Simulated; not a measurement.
All numbers below come from an electronic-structure code, DFT PBE, scalar-relativistic, plane waves, PAW. Settings: cutoff 420 eV, Γ-centred meshes spaced at most about 0.3 Å⁻¹, and about 0.25 Å⁻¹ or finer for metals (2π included), Gaussian smearing. No spin polarisation.

These are static total energies at zero pressure.

Two forms of Hg2I were relaxed alike.

A.

```
CELL_PARAMETERS angstrom
4.34604 0.00000 0.00000
-2.17302 3.76378 0.00000
0.00000 0.00000 12.25251
ATOMIC_POSITIONS crystal
Hg 0.33333 0.66667 0.32315
Hg 0.66667 0.33333 0.82315
Hg 0.00000 0.00000 0.68706
Hg 0.00000 0.00000 0.18706
I 0.33333 0.66667 0.98978
I 0.66667 0.33333 0.48978
```

B.

```
CELL_PARAMETERS angstrom
4.42147 0.00000 0.00000
-2.21074 3.82911 0.00000
0.00000 0.00000 5.83132
ATOMIC_POSITIONS crystal
Hg 0.33333 0.66667 0.36629
Hg 0.66667 0.33333 0.63371
I 0.00000 0.00000 0.00000
```

Task: Which would you expect to be lower, and how large is the difference?

Result: B is lower, by 36 meV/atom. A has space group P6_3mc (No. 186), 33.4 Å³/atom and no gap on its mesh; B has space group P-3m1 (No. 164), 32.9 Å³/atom and no gap. Counting I atoms around Hg (those within 1.25 times the shortest such distance or 1.15 times the sum of covalent radii; the shortest distance is added where it is long for a bond; a slash parts the counts of unlike sites), A has Hg 3 from 3.2 Å/3 from 3.5 Å and B has Hg 3 from 3.3 Å. In A, Hg on its first site is surrounded by 3 Hg at 3.01 Å and 3 I at 3.23 Å; Hg on its second site has 3 Hg at 3.01 Å and 3 I at 3.48 Å; I is surrounded by 3 Hg at 3.23 Å and 3 Hg at 3.48 Å. In B, Hg is surrounded by 3 Hg at 2.99 Å and 3 I at 3.33 Å; I is surrounded by 6 Hg at 3.33 Å. Both come from invented guesses.

Spin–orbit coupling, which can matter for Hg and I, is left out. In P-3m1 an odd number of electrons in the primitive cell allows no gap without spin; a larger cell or a magnetic state could open one. Cells relaxed within their symmetry can be saddle points.
